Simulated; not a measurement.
# Sr: the change of pressure with volume scale

All results are calculated. Periodic Kohn-Sham DFT of a crystal at fixed atoms, scaled to volume_scale times the given cell; pressure positive in compression, energy less spherical unpolarised free atoms, largest_vzz the field gradient of largest size among the nuclei.

The cell before it is scaled or strained (space group P6_3/mmc, No. 194):
```
CELL_PARAMETERS angstrom
4.26960 0.00000 0.00000
-2.13480 3.69760 0.00000
0.00000 0.00000 6.99870
ATOMIC_POSITIONS crystal
Sr 0.33333 0.66667 0.25000
Sr 0.66667 0.33333 0.75000
```

Settings of every row: method frozen-core PAW; functional PBE; relativity scalar; k mesh 11x11x6; filling fermi-dirac; smearing width 0.08 eV; wave cutoff 420 eV; paw set soft_2.

Atom start moment: 0 on all atoms.

Limits: no gap: field gradients move with the k mesh; the cell comes from a prototype or a list of computed structures and needn't be the stable phase.

```csv
row,volume scale,V (Å³/atom),pressure (GPa),largest V_zz (1e21 V/m^2)
1,0.96,53.035,0.518,-0.394
2,0.98,54.14,0.255,-0.4
3,1,55.245,0.012,-0.403
4,1.02,56.35,-0.212,-0.404
5,1.04,57.455,?,?
```

Question: what pressure should row 5 give?

Worked fit of pressure. Take u = (V_r/V)^(2/3) − 1 with V_r = 54.692 Å³ an atom, which is twice the finite (Eulerian) strain; such expansions in the strain, on which the Birch-Murnaghan equation of state is built, carry the rest volume and the bulk modulus. The shown rows have u = 0.02072, 0.00679, -0.00668, -0.01971. Least squares give pressure = 0.1311 + 18.026 × u + 31.32 × u² GPa; a straight line predicts inner rows, each left out in turn, worse (root mean square 0.0081 against 0.00017 GPa). All shown rows lie on it to the printed digit. The pressure vanishes at u = -0.0074, or V = 55.3 Å³ an atom, and there the bulk modulus at fixed shape and fractions is B = −V dP/dV = (2/3)(1 + u) dP/du = 11.6 GPa. Letting shape and atoms relax would as a rule lower it, by much in layered, chain or molecular crystals. The withheld row has u = -0.03232, so the fit gives 0.1311 + 18.026 × (-0.03232) + 31.32 × (-0.03232)² = -0.419 GPa.

The calculation gave -0.419 GPa. The fit meets it to the printed digit. This row lies beyond the range of the fit.

The other values of row 5: largest V_zz -0.401 1e21 V/m^2.

Cost: 5 timed runs behind this (inputs of 2 atoms) took 5.7 to 14 s of wall time each (median 8.2 s), on one thread (processor not recorded). The program was a development build.
